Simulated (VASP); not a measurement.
**NaCl: single point with PBE**

The system is NaCl.

```
CELL_PARAMETERS angstrom
4.77898 0.00000 0.00000
-2.38949 4.13871 0.00000
0.00000 0.00000 5.65703
ATOMIC_POSITIONS crystal
Na 0.66667 0.33333 0.99997
Na 0.33333 0.66667 0.49997
Cl 0.66667 0.33333 0.50003
Cl 0.33333 0.66667 0.00003
```

The cell was built by a generator and needn't be a form met in nature.

- Program: VASP 6.6.1
- Task: single point
- Functional: PBE
- Potentials or basis: VASP PAW PBE potentials, release 64 (Na_pv, Cl)
- Cutoff: 520 eV
- k mesh: 6 × 6 × 4
- Occupations: gaussian, width 0.02 eV
- Spin: no spin polarisation
- Dipole correction: no
- Further INCAR settings: ALGO = Normal; EDIFF = 1e-07; NBANDS = 22

```
Pressure               : 0.0 GPa
Band gap on the k mesh : 4.74 eV, direct
```

Levels at points of the mesh, in eV from the valence-band top:
| k point | band 11 | band 12 | band 13 | band 14 | band 15 | band 16 | band 17 | band 18 |
| --- | --- | --- | --- | --- | --- | --- | --- | --- |
| (0.00, 0.00, 0.00) | -0.73 | -0.30 | -0.30 | 0.00 | 4.74 | 7.55 | 9.71 | 9.71 |
| (0.50, 0.00, 0.00) | -0.92 | -0.74 | -0.48 | -0.22 | 7.23 | 7.41 | 8.70 | 8.78 |
| (0.00, 0.00, 0.50) | -0.52 | -0.52 | -0.52 | -0.52 | 6.49 | 6.49 | 9.62 | 9.62 |
| (0.50, 0.00, 0.50) | -0.60 | -0.60 | -0.24 | -0.24 | 7.29 | 7.29 | 9.61 | 9.61 |

Run time: 35 s on 1 thread of Intel(R) Xeon(R) Platinum 8488C (Sapphire Rapids), on a shared host, peak memory 0.22 GiB.

A k mesh can miss the band edges. A hybrid or GW would open this gap; PBE tends to underestimate it.
